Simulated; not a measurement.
**Settings compared: SrClF**

Input:

```yaml
crystal:
  lattice:
    - [4.345596, 0.0, 0.0]
    - [0.0, 4.345596, 0.0]
    - [0.0, 0.0, 7.172932]
  atoms:
    - { symbol: Sr, position: [0.25, 0.25, 0.1911] }
    - { symbol: Sr, position: [0.75, 0.75, 0.8089] }
    - { symbol: Cl, position: [0.25, 0.25, 0.6497] }
    - { symbol: Cl, position: [0.75, 0.75, 0.3503] }
    - { symbol: F, position: [0.75, 0.25, 0.0] }
    - { symbol: F, position: [0.25, 0.75, 0.0] }
  symmetry: { tolerance: 0.0003 }
kpoints:
  mp_grid: { grid: [4, 4, 3], shift: [0, 0, 0] }
magnetization:
  spin_polarized: false
scf:
  occupations: { method: gaussian, width: 0.2833 }
hamiltonian:
  pseudopotentials: { kind: paw }
  xc: pbe
basis:
  ecutwfc: 420
output:
  forces: true
  stress: true
  eigenvalues: true
  write_density: true
  write_potential: true
  elf: true
  volumetric_format: npy
relax:
  max_steps: 40
  cell: {}
```

Run with:

```bash
dft run input.yaml --threads 1 --pin off --max-ram 2560MiB --backend cpu --events-out ev --progress --plain --runs-dir out
```

Origin of the cell: a known structure type with other elements, at an estimated volume, so it need not be a known compound.

Output of this run (shortened):

```
Pseudopotentials: kind: paw
Pseudopotential: Sr, paw, valence charge 10, recommended cutoff 420 eV (normal), Sr.paw
Pseudopotential: Cl, paw, valence charge 7, recommended cutoff 420 eV (normal), Cl.paw
Pseudopotential: F, paw, valence charge 7, recommended cutoff 420 eV (normal), F.paw
Functional definition: PBE
  exchange = pbe_x(kappa = kappa, mu = beta*pi^2/3)
  correlation = pbe_c(beta = beta)
Crystal: 6 atoms, lattice volume = 135.455 Å³
Basis set: ecut = 420 eV, 2631 PW (Γ), exchange–correlation on 60×60×96 points (8 copies of the dense FFT grid, shifted against one another)
Bands: 30, of which v1, the nominal top of the filled ones, is band 24 counted from 1 (23 counted from 0)
Symmetry: 16 space group operations
Space group: P4/nmm (ITA 129), of the structure as read, at distance tolerance 1.5e-3 Å
[… 7 lines left out …]
Initial density: superposition of atomic densities (neutral atoms: chi_scale 0, normalization atom), corrected by the library's trained network
Functional: x = pbe(κ = 0.804, μ = 0.219515), c = pbe(β = 0.066725)
SCF iter   1: F=—  HF=-10877.930853 eV  Δρ=6.21e-4  dr2=4.81e-4
SCF iter   2: F=—  HF=-10877.932791 eV  Δρ=6.05e-4  dr2=3.33e-4
SCF iter   3: F=—  HF=-10877.932813 eV  Δρ=2.73e-4  dr2=6.14e-5
SCF iter   4: F=—  HF=-10877.933126 eV  Δρ=7.51e-5  dr2=3.19e-6
SCF iter   5: F=—  HF=-10877.933141 eV  Δρ=3.89e-5  dr2=1.93e-6
SCF iter   6: F=—  HF=-10877.933141 eV  Δρ=1.60e-5  dr2=3.96e-7
SCF iter   7: F=-10877.933141 eV  HF=-10877.933141 eV  Δρ=6.07e-6  dr2=6.02e-8
relax step   1: F+E_penalty+E_count = -10877.933141 eV  Δ(F+E_penalty+E_count) = +0.000e0 eV  max|allowed force component| = 8.147e-2 eV/Å  Δτ_max = 0.0000 Å  P = -3.616 GPa  Ω = 135.455 Å³ […]
relax step   2: F+E_penalty+E_count = -10878.111321 eV  Δ(F+E_penalty+E_count) = -1.782e-1 eV  max|allowed force component| = 1.094e-1 eV/Å  Δτ_max = 0.0594 Å  P = +0.598 GPa  Ω = 121.667 Å³ […]
relax step   3: F+E_penalty+E_count = -10878.115264 eV  Δ(F+E_penalty+E_count) = -3.943e-3 eV  max|allowed force component| = 2.202e-2 eV/Å  Δτ_max = 0.0333 Å  P = -0.017 GPa  Ω = 122.943 Å³ […]
relax step   4: F+E_penalty+E_count = -10878.115243 eV  Δ(F+E_penalty+E_count) = +2.142e-5 eV  max|allowed force component| = 3.447e-2 eV/Å  Δτ_max = 0.0059 Å  P = -0.073 GPa  Ω = 122.973 Å³ […]
relax step   5: F+E_penalty+E_count = -10878.115513 eV  Δ(F+E_penalty+E_count) = -2.706e-4 eV  max|allowed force component| = 1.353e-3 eV/Å  Δτ_max = 0.0037 Å  P = -0.001 GPa  Ω = 122.875 Å³ […]
relax step   6: F+E_penalty+E_count = -10878.107956 eV  Δ(F+E_penalty+E_count) = +7.557e-3 eV  max|allowed force component| = 1.455e-3 eV/Å  Δτ_max = 0.0000 Å  P = -0.156 GPa  Ω = 122.875 Å³  stress off target by 1.71e-1 GPa […]
relax step   7: F+E_penalty+E_count = -10878.108579 eV  Δ(F+E_penalty+E_count) = -6.226e-4 eV  max|allowed force component| = 1.203e-3 eV/Å  Δτ_max = 0.0009 Å  P = -0.014 GPa  Ω = 122.525 Å³ […]
relax step   8: F+E_penalty+E_count = -10878.108199 eV  Δ(F+E_penalty+E_count) = +3.802e-4 eV  max|allowed force component| = 1.179e-3 eV/Å  Δτ_max = 0.0000 Å  P = -0.019 GPa  Ω = 122.525 Å³  stress off target by 1.89e-2 GPa […]
SCF 8 converged in 5 iterations: F = -10878.108199 eV  dr2 = 5.87e-11
basis re-selected at this cell: Δ(F+E_penalty+E_count) = +3.802e-4 eV, ΔP = -0.005 GPa vs the last step (what re-selecting the basis moved, of the pressure what is left beyond the Pulay corre […]
SCF converged after 5 iterations
Free energy (F): -10878.108199 eV
Harris-Foulkes:  -10878.108199 eV  (|F-HF|=7.09e-11)
Internal energy: -10878.108199 eV  (E = F + TS)
E sigma→0 (E₀):  -10878.108199 eV
Fermi energy:    7.201465 eV
--- Per-component energies (eV) ---
  E_band       = -261.422152
  E_kinetic    = 1228.057052
  E_local      = -3133.609638  (includes V_loc(G=0)·N_el)
  E_nonlocal   = 607.560500
  E_hartree    = 1010.437675
  E_xc         = -723.796035
  E_vxc        = -776.939130  (∫ρ·V_xc dr)
  E_paw        = -7109.037019  (= ΣΔE_a)
  E_vpaw       = -207.370571  (= ΣTr[D̂ρ^β])
  E_aug_tail   = 0.004307  (compensation charges beyond the density's cutoff)
  E_ewald      = -2757.725041
  E_smearing   = -0.000000  (= −TS)
  Σ components = -10878.108199   (vs F -10878.108199, Δ=0.00e0)
--- Forces (eV/Å), atoms counted from 1 ---
  atom   1  Sr     0.000000     0.000000     0.001179
  atom   2  Sr     0.000000     0.000000    -0.001179
  atom   3  Cl     0.000000     0.000000     0.000743
  atom   4  Cl     0.000000     0.000000    -0.000743
  atom   5  F      0.000000     0.000000     0.000000
  atom   6  F      0.000000     0.000000     0.000000
  max |Σ_I F_I| component: 0.00e0 eV/Å
--- Stress (GPa, compression-positive) ---
       -0.018937       0.000000       0.000000
        0.000000      -0.018937       0.000000
        0.000000       0.000000      -0.017881
  P = ⅓ Tr σ = -0.0186 GPa (-0.186 kbar)
--- Relaxed structure (6 steps of the walk, 6 accepted, 2 SCFs on fresh bases) ---
  F+E_penalty+E_count = -10878.108199 eV   max|allowed force component| = 1.179e-3 eV/Å   (the final SCF, on the basis selected at the relaxed cell)
  cell:  # Å, volume = 122.5249 Å³
    - [4.166827, 0.0, 0.0]
    - [0.0, 4.166827, 0.0]
    - [0.0, 0.0, 7.056888]
  atoms:
    - { symbol: Sr, position: [0.25, 0.25, 0.200124] }
    - { symbol: Sr, position: [0.750000, 0.750000, 0.799876] }
    - { symbol: Cl, position: [0.25, 0.25, 0.643792] }
    - { symbol: Cl, position: [0.750000, 0.750000, 0.356208] }
    - { symbol: F, position: [0.750000, 0.25, 1.209e-19] }
    - { symbol: F, position: [0.25, 0.750000, 1.209e-19] }
```

The same input was run again with these changes:

1. `kpoints.mp_grid.grid` [4, 4, 3] → [6, 6, 4]; `scf.algorithm` default → density_mixing
2. `scf.initial_density.chi_scale` default → 0.3; `scf.occupations.method` gaussian → fermi_dirac; `scf.occupations.width` 0.2833 → 0.3
3. `relax.f_tol` default → 0.05; `relax.max_displacement` default → 0.1; typed moments: none
4. `scf.occupations` { method: gaussian, width: 0.2833 } → { method: methfessel_paxton, width: 2.0 }; `scf.max_iter` default → 80

```json
{"run": "base", "end": "converged", "SCF iterations": "46", "volume (Å³/atom)": "20.42", "max force component (eV/Å)": "0.001", "moment (μB)": "–", "ΔE(σ→0) (meV/atom)": "0"}
{"run": "1", "end": "converged", "SCF iterations": "46", "volume (Å³/atom)": "20.40", "max force component (eV/Å)": "0.002", "moment (μB)": "–", "ΔE(σ→0) (meV/atom)": "-0.07"}
{"run": "2", "end": "converged", "SCF iterations": "53", "volume (Å³/atom)": "20.42", "max force component (eV/Å)": "0.001", "moment (μB)": "–", "ΔE(σ→0) (meV/atom)": "0.02"}
{"run": "3", "end": "converged", "SCF iterations": "38", "volume (Å³/atom)": "20.41", "max force component (eV/Å)": "0.020", "moment (μB)": "–", "ΔE(σ→0) (meV/atom)": "0.01"}
{"run": "4", "end": "converged", "SCF iterations": "46", "volume (Å³/atom)": "20.24", "max force component (eV/Å)": "0.001", "moment (μB)": "–", "ΔE(σ→0) (meV/atom)": "-15.60"}
```

Energies are compared only where functional, datasets, charge and starting cell are the same.

Not properties of the system: run 4 (a smearing of electronvolts).

Caveats of the base run: the relaxation held the start's symmetry, so the end may be a saddle point; wide smearing.

Run 4: the k mesh is coarse if the cell is a metal.

Time of the base run: 27 s of wall time on 1 CPU thread(s) of a shared host, from the program's own first density.
